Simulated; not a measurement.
# ZrW2: the cost of one run

Computed with an electronic-structure code through its Python package. Level of theory: DFT PBEsol+D3(BJ) with three-body term, plane waves, PAW.

### 1 Starting point

Symmetry: Fd-3m, No. 227, cubic system. Conventional cell: a = 7.630 Å, b = 7.630 Å, c = 7.630 Å, α = 90.00°, β = 90.00°, γ = 90.00°. Zr (site symmetry -43m) is surrounded by 12 W at 3.16 Å and 4 Zr at 3.30 Å. W (site symmetry -3m) has 6 W at 2.70 Å as nearest neighbours.

zrw2.cif, read by the script:

```cif
data_ZrW2
_cell_length_a 5.395225
_cell_length_b 5.395225
_cell_length_c 5.395225
_cell_angle_alpha 60.00000
_cell_angle_beta 60.00000
_cell_angle_gamma 60.00000
_symmetry_space_group_name_H-M 'P 1'
_symmetry_Int_Tables_number 1
loop_
_symmetry_equiv_pos_as_xyz
'x, y, z'
loop_
_atom_site_label
_atom_site_type_symbol
_atom_site_fract_x
_atom_site_fract_y
_atom_site_fract_z
Zr1 Zr    0.000000    0.000000    0.000000
Zr2 Zr    0.250000    0.250000    0.250000
W3 W    0.625000    0.625000    0.625000
W4 W    0.125000    0.625000    0.625000
W5 W    0.625000    0.625000    0.125000
W6 W    0.625000    0.125000    0.625000
```

### 2 The script

File zrw2_ecut.py:

```python
"""Cutoff test for ZrW2."""

import csv

import dft as az
from ase.io import read

atoms = read("zrw2.cif")
system = az.Crystal.from_ase(atoms)

base = (
    system.calculation()
    .occupations("Fermi-Dirac", width=0.15)
    .kpoints(spacing=0.29)
    .scf(max_iterations=150)
    .functional(az.Functional.PBESOL, dispersion="d3bjatm")
    .stress()
)

rows = []
for value in [250, 325, 400, 475, 550]:
    r = base.basis(value).run().report
    rows.append((value, r["free_energy_ev"] / len(r["lattice"]["sites"]), r["n_iterations"], sum(r["stress_gpa"][i][i] for i in range(3)) / 3, r["n_pw"]))

with open("ecut.csv", "w", newline="") as handle:
    writer = csv.writer(handle)
    writer.writerow(["cutoff (eV)", "F/atom (eV)", "iterations", "P (GPa)", "plane waves"])
    writer.writerows([round(v, 5) if isinstance(v, float) else v for v in row] for row in rows)

# the last row is the reference
for row in rows[:-1]:
    shift = 1000 * (row[1] - rows[-1][1])
    print(f"{row[0]}: {shift:+.2f} meV/atom" + ("  (within 1 meV)" if abs(shift) < 1 else ""))
```

### 3 Launch

Started as:

```console
> python zrw2_ecut.py
```

**Question.** How long does this script take on 1 thread of Arm Neoverse V2, shared host, and how much memory does it need?

About 17 s, with a peak of 0.56 GiB.
